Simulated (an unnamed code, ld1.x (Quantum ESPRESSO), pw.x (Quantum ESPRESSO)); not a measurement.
From atom to crystal: PAW potential for aluminium

```
Element                 : Al (Z = 13)
Generator               : ld1.x (Quantum ESPRESSO) 7.5
Type                    : PAW
Functional              : PBEsol
Relativity              : scalar-relativistic
Frozen core             : [Ne]
Valence charge          : 3
Reference configuration : 3s2 3p1
Partial waves           : 3s (bound): rcut 1.60, rcutus 2.10 bohr; 3s channel at 3.05 Ry: rcut 1.60, rcutus 2.10 bohr; 3p (bound): rcut 2.80, rcutus 3.00 bohr; 3p channel at 1.3 Ry: rcut 2.80, rcutus 3.00 bohr; 3d channel at 0.4 Ry: rcut 2.05, rcutus 2.75 bohr
Local potential         : all-electron potential smoothed inside 2.25 bohr (lloc = -1)
Core correction         : Bessel-smoothed model core inside 1.35 bohr
Augmentation charge     : PSQ, radius 1.75 bohr
```

Crystal test: sc Al in pw.x 7.5, no spin, 12³ k-points, Fermi–Dirac smearing 0.01 Ry, cutoffs 40/320 Ry. The lattice is a test structure that the element need not adopt, and mesh and smearing are coarse.

pw.x input:

```
&control
  calculation='scf', prefix='x', pseudo_dir='./', outdir='./tmp', tstress=.true., disk_io='low'
/
&system
  ibrav=0, nat=1, ntyp=1, ecutwfc=40, ecutrho=320, nbnd=8,
  occupations='smearing', smearing='fd', degauss=0.01
/
&electrons
  conv_thr=1e-09, mixing_beta=0.4, electron_maxstep=70
/
ATOMIC_SPECIES
Al 1.0 Al.UPF
CELL_PARAMETERS angstrom
  2.69881063 0.00000000 0.00000000
  0.00000000 2.69881063 0.00000000
  0.00000000 0.00000000 2.69881063
ATOMIC_POSITIONS crystal
Al 0.0000 0.0000 0.0000
K_POINTS automatic
12 12 12 0 0 0
```

```bash
pw.x < Al.scf.in > Al.scf.out
```

How does the run end?

Failed (cdiaghg: S matrix not positive definite). The atomic test gives a lowest overlap eigenvalue of -1.83 in the p channel. The largest radius (3.00 bohr) exceeds half the bond length (2.55 bohr), so the spheres overlap, which is one possible source of error among others. The ghost test of this file was not conclusive. Its overlap operator is not positive definite. The log shows:

```
Message from routine setup:
     using ibrav=0 with symmetry is DISCOURAGED, use correct ibrav instead
     lattice parameter (alat)  =       5.1000  a.u.
     unit-cell volume          =     132.6520 (a.u.)^3
     number of electrons       =         3.00
     number of Kohn-Sham states=            8
     kinetic-energy cutoff     =      40.0000  Ry
     charge density cutoff     =     320.0000  Ry
     scf convergence threshold =      1.0E-09
     Exchange-correlation= SLA  PW   PSX  PSC
     number of k points=    84  Fermi-Dirac smearing, width (Ry)=  0.0100
     iteration #  1     ecut=    40.00 Ry     beta= 0.40
     Error in routine cdiaghg (32):
     S matrix not positive definite
```
